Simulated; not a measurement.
**SnS (rocksalt type): a single-point run**

Aim: a sound single-point run of SnS (rocksalt type). The structure is shown as the input types it.

Computed with an electronic-structure code (DFT, PBE, PAW with the program's default frozen-core files, scalar-relativistic, unless a step's input says otherwise).

## Step 1: The system as given

Symmetry: Fm-3m, No. 225, cubic system. Conventional cell: a = 10.261 Å, b = 10.261 Å, c = 10.261 Å, α = 90.00°, β = 90.00°, γ = 90.00°.

Structure file:

```
CELL_PARAMETERS angstrom
0.00000 5.13051 5.13051
5.13051 0.00000 5.13051
5.13051 5.13051 0.00000
ATOMIC_POSITIONS crystal
Sn 0.00000 0.00000 0.00000
S 0.50000 0.50000 0.50000
```

## Step 2: The calculation

File input.yaml:

```yaml
crystal:
  lattice:
    - [0.0, 5.1305056, 5.1305056]
    - [5.1305056, 0.0, 5.1305056]
    - [5.1305056, 5.1305056, 0.0]
  atoms:
    - { symbol: Sn, position: [0.0, 0.0, 0.0] }
    - { symbol: S, position: [0.5, 0.5, 0.5] }
kpoints:
  mp_grid: { grid: [13, 13, 13] }
scf:
  occupations: { method: fermi_dirac, width: 0.08 }
  max_iter: 75
hamiltonian:
  xc: pbe
  pseudopotentials: { kind: paw }
output:
  forces: true
  stress: true
  eigenvalues: true
  populations: true
```

On the command line:

```console
$ dft run input.yaml --threads 1 --pin off --max-ram 2048MiB --backend cpu --events-out ev --progress --plain --runs-dir out
```

Q: Will this input give a usable result? If not, why, and what should change?

This run ends as converged. Convergence says nothing about whether the input makes sense.

All or some distances are much too long for bonding. The shortest distance in the input is 5.13 Å, between atoms 1 (Sn) and 2 (S).

The cure: start from sensible bond lengths.

Time and hardware: of two timed runs behind this (inputs of 2 atoms), the shorter took 3.7 s of wall time and the longer 34 s, on one thread of Arm Neoverse V2. The hosts were shared, and the program was a development build.
